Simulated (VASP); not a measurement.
# Si4HO8 (a cell with a defect) in VASP: notebook

Aim: see how the results for Si4HO8 (a cell with a defect) move with the level of theory and the settings. Levels: PBE+D3(BJ), r2SCAN. Tasks: single point.

Everything below comes from runs of VASP 6.6.1. Logs are shortened: lines on timing, memory, paths and dates and some standing lists are left out, and cuts for length are marked.

### Step 1. The crystal as given

The cell holds a defect, 26 atoms: a = 7.400 Å, b = 7.400 Å, c = 7.400 Å, α = 90.00°, β = 90.00°, γ = 90.00°.

The cell was built by a generator and needn't be a form met in nature.

### Step 2. Single point, PBE+D3(BJ)

Contents of INCAR:

```
SYSTEM = Si4HO8
PREC     = Accurate       ! precision mode
ENCUT    = 450            ! plane-wave cutoff, eV
EDIFF    = 1E-7           ! SCF threshold, eV
ISMEAR   = 0              ! smearing method
SIGMA    = 0.02           ! smearing width, eV
LREAL    = .FALSE.        ! projectors in reciprocal space
LASPH    = .TRUE.         ! aspherical terms in the spheres
NELM     = 80             ! most SCF steps
ALGO     = Normal         ! electronic algorithm
ISIF     = 2              ! what is computed and relaxed
LWAVE    = .FALSE.        ! write WAVECAR
LCHARG   = .TRUE.         ! write CHGCAR
GGA      = PE             ! functional
IVDW     = 12             ! dispersion correction
LELF     = .TRUE.         ! ELF
LVHAR    = .TRUE.       
NBANDS   = 84             ! bands
```

Contents of KPOINTS:

```
Automatic mesh
0
G
  2 2 2
  0 0 0
```

Contents of POSCAR:

```
Si4HO8
1.0
    7.4000000000      0.0000000000      0.0000000000
    0.0000000000      7.4000000000      0.0000000000
    0.0000000000      0.0000000000      7.4000000000
Si O H
8 16 2
Direct
    0.0000000000      0.0000000000      0.0000000000
    0.0000000000      0.5000000000      0.5000000000
    0.5000000000      0.5000000000      0.0000000000
    0.5000000000      0.0000000000      0.5000000000
    0.7500000000      0.2500000000      0.7500000000
    0.2500000000      0.2500000000      0.2500000000
    0.2500000000      0.7500000000      0.7500000000
    0.7500000000      0.7500000000      0.2500000000
    0.1250000000      0.1250000000      0.1250000000
    0.8750000000      0.3750000000      0.6250000000
    0.3750000000      0.6250000000      0.8750000000
    0.6250000000      0.8750000000      0.3750000000
    0.3750000000      0.8750000000      0.6250000000
    0.8750000000      0.6250000000      0.3750000000
    0.6250000000      0.3750000000      0.8750000000
    0.1250000000      0.6250000000      0.6250000000
    0.8750000000      0.8750000000      0.1250000000
    0.3750000000      0.1250000000      0.3750000000
    0.3750000000      0.3750000000      0.1250000000
    0.8750000000      0.1250000000      0.8750000000
    0.6250000000      0.1250000000      0.6250000000
    0.1250000000      0.8750000000      0.8750000000
    0.1250000000      0.3750000000      0.3750000000
    0.6250000000      0.6250000000      0.1250000000
    0.4560810800      0.5000000000      0.5000000000
    0.5439189200      0.5000000000      0.5000000000
```

Potentials or basis: VASP PAW PBE potentials, release 64 (Si, O, H).

Run with:

```console
> cat potpaw_PBE.64/Si/POTCAR potpaw_PBE.64/O/POTCAR potpaw_PBE.64/H/POTCAR > POTCAR
> mpirun -np 1 vasp_std > vasp.out
```

OUTCAR:

```text
SYSTEM = Si4HO8
   PREC = Accurate
   ENCUT = 450
   EDIFF = 1E-7
   ISMEAR = 0
   LREAL = .FALSE.
   LASPH = .TRUE.
   NELM = 80
   ISIF = 2
   GGA = PE
   IVDW = 12
 IVDW          = 12

 ion  position               nearest neighbor table
   1  0.000  0.000  0.000-   9 1.60  17 1.60  20 1.60  22 1.60
   2  0.000  0.500  0.500-  10 1.60  14 1.60  16 1.60  23 1.60
   3  0.500  0.500  0.000-  11 1.60  15 1.60  19 1.60  24 1.60
   4  0.500  0.000  0.500-  12 1.60  13 1.60  18 1.60  21 1.60
   5  0.750  0.250  0.750-  10 1.60  15 1.60  20 1.60  21 1.60
   6  0.250  0.250  0.250-   9 1.60  18 1.60  19 1.60  23 1.60
   7  0.250  0.750  0.750-  11 1.60  13 1.60  16 1.60  22 1.60
   8  0.750  0.750  0.250-  12 1.60  14 1.60  17 1.60  24 1.60
   9  0.125  0.125  0.125-   1 1.60   6 1.60
  10  0.875  0.375  0.625-   2 1.60   5 1.60
  11  0.375  0.625  0.875-   3 1.60   7 1.60
  12  0.625  0.875  0.375-   4 1.60   8 1.60
  13  0.375  0.875  0.625-   4 1.60   7 1.60
  14  0.875  0.625  0.375-   2 1.60   8 1.60
[... 8 lines left out ...]
  23  0.125  0.375  0.375-   2 1.60   6 1.60
  24  0.625  0.625  0.125-   3 1.60   8 1.60
  25  0.456  0.500  0.500-  26 0.65
  26  0.544  0.500  0.500-  25 0.65

  LATTYP: Found a simple cubic cell.
 ALAT       =     7.4000000000

  Lattice vectors:

 A1 = (   7.4000000000,   0.0000000000,   0.0000000000)
 A2 = (   0.0000000000,   7.4000000000,   0.0000000000)
 A3 = (   0.0000000000,   0.0000000000,   7.4000000000)

Analysis of symmetry for initial positions (statically):
=====================================================================
 Subroutine PRICEL returns:
 Original cell was already a primitive cell.

 Routine SETGRP: Setting up the symmetry group for a
 simple cubic supercell.

 Subroutine GETGRP returns: Found  8 space group operations
 (whereof  8 operations were pure point group operations)
 out of a pool of 48 trial point group operations.

The static configuration has the point symmetry D_2d.

Analysis of symmetry for dynamics (positions and initial velocities):
=====================================================================
 Subroutine PRICEL returns:
 Original cell was already a primitive cell.

 Routine SETGRP: Setting up the symmetry group for a
 simple cubic supercell.

 Subroutine GETGRP returns: Found  8 space group operations
 (whereof  8 operations were pure point group operations)
 out of a pool of 48 trial point group operations.

The dynamic configuration has the point symmetry D_2d.

 Subroutine INISYM returns: Found  8 space group operations
 (whereof  8 operations are pure point group operations),
 and found     1 'primitive' translations

----------------------------------------------------------------------------------------

                                     Primitive cell

  volume of cell :     405.2240

  direct lattice vectors                    reciprocal lattice vectors
     7.400000000  0.000000000  0.000000000     0.135135135  0.000000000  0.000000000
     0.000000000  7.400000000  0.000000000     0.000000000  0.135135135  0.000000000
     0.000000000  0.000000000  7.400000000     0.000000000  0.000000000  0.135135135

  length of vectors
     7.400000000  7.400000000  7.400000000     0.135135135  0.135135135  0.135135135

  position of ions in fractional coordinates (direct lattice)
     0.000000000  0.000000000  0.000000000
     0.000000000  0.500000000  0.500000000
     0.500000000  0.500000000  0.000000000
     0.500000000  0.000000000  0.500000000
     0.750000000  0.250000000  0.750000000
     0.250000000  0.250000000  0.250000000
[... 18 lines left out ...]
     0.456081080  0.500000000  0.500000000
     0.543918920  0.500000000  0.500000000

  ion indices of the primitive-cell ions
   primitive index   ion index
                 1           1
                 2           2
                 3           3
                 4           4
                 5           5
                 6           6
[... 18 lines left out ...]
                25          25
                26          26

----------------------------------------------------------------------------------------

 KPOINTS: Automatic mesh

Automatic generation of k-mesh.
 Grid dimensions read from file:
 generate k-points for:    2    2    2

 Generating k-lattice:

  Cartesian coordinates                     Fractional coordinates (reciprocal lattice)
     0.067567568  0.000000000  0.000000000     0.500000000  0.000000000  0.000000000
     0.000000000  0.067567568  0.000000000     0.000000000  0.500000000  0.000000000
     0.000000000  0.000000000  0.067567568     0.000000000  0.000000000  0.500000000

  Length of vectors
     0.067567568  0.067567568  0.067567568

  Shift w.r.t. Gamma in fractional coordinates (k-lattice)
     0.000000000  0.000000000  0.000000000

 Subroutine IBZKPT returns following result:
 ===========================================

 Found      6 irreducible k-points:

 Following reciprocal coordinates:
            Coordinates               Weight
  0.000000  0.000000  0.000000      1.000000
  0.500000  0.000000  0.000000      1.000000
  0.000000  0.500000  0.000000      2.000000
  0.500000  0.500000  0.000000      2.000000
  0.000000  0.500000  0.500000      1.000000
  0.500000  0.500000  0.500000      1.000000
   k-points           NKPTS =      6   k-points in BZ     NKDIM =      6   number of bands    NBANDS=     84
   number of dos      NEDOS =    301   number of ions     NIONS =     26
   total plane-waves  NPLWV = 157464
   dimension x,y,z NGX =    54 NGY =   54 NGZ =   54
   dimension x,y,z NGXF=   108 NGYF=  108 NGZF=  108
   ions per type =               8  16   2
   NGX,Y,Z   is equivalent  to a cutoff of  12.13, 12.13, 12.13 a.u.
   NGXF,Y,Z  is equivalent  to a cutoff of  24.26, 24.26, 24.26 a.u.
 SYSTEM =  Si4HO8
   PREC   = accura    normal or accurate (medium, high low for compatibility)
   ISTART =      0    job   : 0-new  1-cont  2-samecut
   ICHARG =      2    charge: 1-file 2-atom 10-const
   ISPIN  =      1    spin polarized calculation?
   LNONCOLLINEAR =      F non collinear calculations
   LSORBIT =      F    spin-orbit coupling
   LASPH  =      T    aspherical Exc in radial PAW
   ENCUT  =  450.0 eV  33.07 Ry    5.75 a.u.  12.80 12.80 12.80*2*pi/ulx,y,z
   NELM   =     80;   NELMIN=  2; NELMDL= -5     # of ELM steps
   EDIFF  = 0.1E-06   stopping-criterion for ELM
   LREAL  =      F    real-space projection
   EDIFFG = 0.1E-05   stopping-criterion for IOM
   NSW    =      0    number of steps for IOM
   IBRION =     -1    ionic relax: 0-MD 1-quasi-New 2-CG
   NFREE  =      0    steps in history (QN), initial steepest desc. (CG)
   ISIF   =      2    stress and relaxation
   ISYM   =      2    0-nonsym 1-usesym 2-fastsym
   POTIM  = 0.5000    time-step for ionic-motion
   TEBEG  =    0.0;   TEEND  =   0.0 temperature during run
   PSTRESS=    0.0 pullay stress
   NELECT =     130.0000    total number of electrons
   NUPDOWN=      -1.0000    fix difference up-down
   EMIN   =  10.00;   EMAX   =-10.00  energy-range for DOS
   EFERMI =   0.00;   METHOD = LEGACY
   ISMEAR =     0;   SIGMA  =   0.02  broadening in eV -4-tet -1-fermi 0-gaus
   EFERMI_NEDOS =   21; number of points for ismear=-14 and -15
   IALGO  =     38    algorithm
   IMIX   =      4    mixing-type and parameters
     AMIX     =   0.40;   BMIX     =  1.00
     AMIX_MAG =   1.60;   BMIX_MAG =  1.00
  volume/ion in A,a.u.               =      15.59       105.18
  Fermi-wavevector in a.u.,A,eV,Ry     =   1.120704  2.117823 17.088609  1.255977
  Thomas-Fermi vector in A             =   2.257352
   LORBIT       =      0    0 simple, 1 ext, 2 COOP (PROOUT), +10 PAW based schemes
   GGA     = PE    functional components
   LHFCALC =     F    Hartree Fock is set to
   AEXX    =    0.0000 exact exchange contribution
   IVDW    =    12    specifies the selected vdW correction
   LEPSILON=     F    determine dielectric tensor
   LRPA    =     F    only Hartree local field effects (RPA)
 non-spin polarized calculation
 Gauss-broadening in eV      SIGMA  =   0.02
  energy-cutoff  :      450.00
  volume of cell :      405.22
 maximum number of plane-waves:      8836
 NGX is ok and might be reduce to    54
   NGX = 25   NGY = 25   NGZ = 25

 number of electron     129.9999972 magnetization

 Free energy of the ion-electron system (eV)
  ---------------------------------------------------
  ext. energy  EPLUGINS =         0.00000000
  ---------------------------------------------------
  free energy    TOTEN  =      -196.07729018 eV

  energy without entropy =     -196.07729018  energy(sigma->0) =     -196.07729018

 E-fermi :  -0.5771     XC(G=0):  -7.6410

 val. band max:       -0.7533957744   @ k =   0.5000   0.5000   0.5000
 cond. band min:       4.9223777200   @ k =   0.0000   0.0000   0.0000
 fundamental gap:      5.6757734943
 Fermi energy:        -0.5770569232

 k-point     1 :       0.0000    0.0000    0.0000
  band No.  band energies     occupation
      1     -20.2286      2.00000
      2     -19.3896      2.00000
      3     -19.3689      2.00000
      4     -19.3684      2.00000
      5     -19.3684      2.00000
      6     -19.3615      2.00000
[... 69 lines left out ...]
     76       8.6732      0.00000
     77       9.1816      0.00000

 k-point     2 :       0.5000    0.0000    0.0000
  band No.  band energies     occupation
      1     -20.0073      2.00000
      2     -19.9858      2.00000
      3     -19.3830      2.00000
      4     -19.3678      2.00000
      5     -19.3678      2.00000
      6     -19.3514      2.00000
[... 69 lines left out ...]
     76       8.6701      0.00000
     77       8.6977      0.00000

 k-point     3 :       0.0000    0.5000    0.0000
  band No.  band energies     occupation
      1     -20.0033      2.00000
      2     -19.9901      2.00000
      3     -19.3748      2.00000
      4     -19.3683      2.00000
      5     -19.3679      2.00000
      6     -19.3589      2.00000
[... 69 lines left out ...]
     76       8.6569      0.00000
     77       8.6844      0.00000

 k-point     4 :       0.5000    0.5000    0.0000
  band No.  band energies     occupation
      1     -19.8441      2.00000
      2     -19.8215      2.00000
      3     -19.8127      2.00000
      4     -19.8120      2.00000
      5     -18.8432      2.00000
      6     -18.8428      2.00000
[... 69 lines left out ...]
     76       8.2449      0.00000
     77       8.9229      0.00000

 k-point     5 :       0.0000    0.5000    0.5000
  band No.  band energies     occupation
      1     -19.8445      2.00000
      2     -19.8215      2.00000
      3     -19.8121      2.00000
      4     -19.8121      2.00000
      5     -18.8437      2.00000
      6     -18.8428      2.00000
[... 69 lines left out ...]
     76       8.2463      0.00000
     77       8.4399      0.00000

 k-point     6 :       0.5000    0.5000    0.5000
  band No.  band energies     occupation
      1     -19.8414      2.00000
      2     -19.8192      2.00000
      3     -19.8094      2.00000
      4     -19.8094      2.00000
      5     -18.8544      2.00000
      6     -18.8526      2.00000
[... 69 lines left out ...]
     76       7.7904      0.00000
     77       9.1772      0.00000
 [bands above 77 left out]

------------------------ aborting loop because EDIFF is reached ----------------------------------------

 Edisp (eV)   -2.57472

 E8    (eV) :    -0.8380

  FORCE on cell =-STRESS in cart. coord.  units (eV):
  Direction    XX          YY          ZZ          XY          YZ          ZX
  --------------------------------------------------------------------------------------
  -------------------------------------------------------------------------------------
  Total       8.26904     5.27270     5.27270     0.00000     0.00000     0.00000
  in kB      32.69417    20.84724    20.84724     0.00000     0.00000     0.00000
  external pressure =       24.80 kB  Pullay stress =        0.00 kB

 VOLUME and BASIS-vectors are now :
 -----------------------------------------------------------------------------
  energy-cutoff  :      450.00
  volume of cell :      405.22
      direct lattice vectors                 reciprocal lattice vectors
     7.400000000  0.000000000  0.000000000     0.135135135  0.000000000  0.000000000
     0.000000000  7.400000000  0.000000000     0.000000000  0.135135135  0.000000000
     0.000000000  0.000000000  7.400000000     0.000000000  0.000000000  0.135135135

 POSITION                                       TOTAL-FORCE (eV/Angst)
 -----------------------------------------------------------------------------------
      0.00000      0.00000      0.00000         0.000000      0.000000      0.000000
      0.00000      3.70000      3.70000         0.000000      0.000000      0.000000
      3.70000      3.70000      0.00000         0.000000      0.000000      0.000000
      3.70000      0.00000      3.70000        -0.000000      0.000000      0.000000
      5.55000      1.85000      5.55000        -0.051925     -0.034267      0.034267
      1.85000      1.85000      1.85000         0.051925     -0.034267     -0.034267
[... 18 lines left out ...]
      3.37500      3.70000      3.70000        -4.756876      0.000000      0.000000
      4.02500      3.70000      3.70000         4.756876      0.000000      0.000000
 -----------------------------------------------------------------------------------
    total drift:                                0.000000     -0.000000     -0.000000

  FREE ENERGIE OF THE ION-ELECTRON SYSTEM (eV)
  ---------------------------------------------------
  free  energy   TOTEN  =      -198.6520128468 eV

  energy  without entropy=     -198.6520128468  energy(sigma->0) =     -198.65201285
```

It took 4 min on 1 thread of Intel Xeon Platinum 8488C (Sapphire Rapids), shared host; peak memory 0.46 GiB.

What came out:

```yaml
Free_energy: -198.6520 eV
Largest_force: 4.757 eV/Å
Band_gap_on_the_k_mesh: 5.68 eV, indirect (least direct gap 5.69 eV)
Dispersion_energy_per_atom: -0.099 eV
```

Forces on the atoms (eV/Å):
```
Si   0.000  0.000  0.000
Si   0.000  0.000  0.000
Si   0.000  0.000  0.000
Si   0.000  0.000  0.000
Si  -0.052 -0.034  0.034
Si   0.052 -0.034 -0.034
Si   0.052  0.034  0.034
Si  -0.052  0.034 -0.034
O   -0.006  0.004  0.004
O    0.025  0.018 -0.018
O   -0.023  0.011  0.024
O    0.023  0.024 -0.011
O   -0.023  0.024  0.011
O    0.025 -0.018  0.018
O    0.023 -0.011  0.024
O   -0.025 -0.018 -0.018
O    0.006 -0.004  0.004
O   -0.023 -0.024 -0.011
O   -0.023 -0.011 -0.024
O    0.006  0.004 -0.004
O    0.023 -0.024  0.011
O   -0.006 -0.004 -0.004
O   -0.025  0.018  0.018
O    0.023  0.011 -0.024
H   -4.757  0.000  0.000
H    4.757  0.000  0.000
```

Levels at points of the mesh, in eV from the valence-band top:
| k point | band 62 | band 63 | band 64 | band 65 | band 66 | band 67 | band 68 | band 69 |
| --- | --- | --- | --- | --- | --- | --- | --- | --- |
| (0.00, 0.00, 0.00) | -0.68 | -0.02 | -0.02 | -0.02 | 5.68 | 8.05 | 8.23 | 8.23 |
| (0.50, 0.00, 0.00) | -0.40 | -0.40 | -0.37 | -0.37 | 6.38 | 6.81 | 8.52 | 8.65 |
| (0.00, 0.50, 0.00) | -0.39 | -0.39 | -0.38 | -0.38 | 6.44 | 6.80 | 8.45 | 8.65 |
| (0.50, 0.50, 0.00) | -0.26 | -0.26 | -0.25 | -0.25 | 7.10 | 7.24 | 7.29 | 7.78 |
| (0.00, 0.50, 0.50) | -0.27 | -0.27 | -0.24 | -0.24 | 7.23 | 7.23 | 7.30 | 7.77 |
| (0.50, 0.50, 0.50) | -0.02 | -0.02 | -0.01 | 0.00 | 7.40 | 7.60 | 7.60 | 7.71 |

Caveat: the k mesh is coarse (spacing up to 0.42 Å⁻¹), so the values aren't converged; the cutoff is under 1.25 times the usual one of these potentials, so pressure, stress and relaxed cells hold a basis-set (Pulay) error.

[end of part 1 of 2]
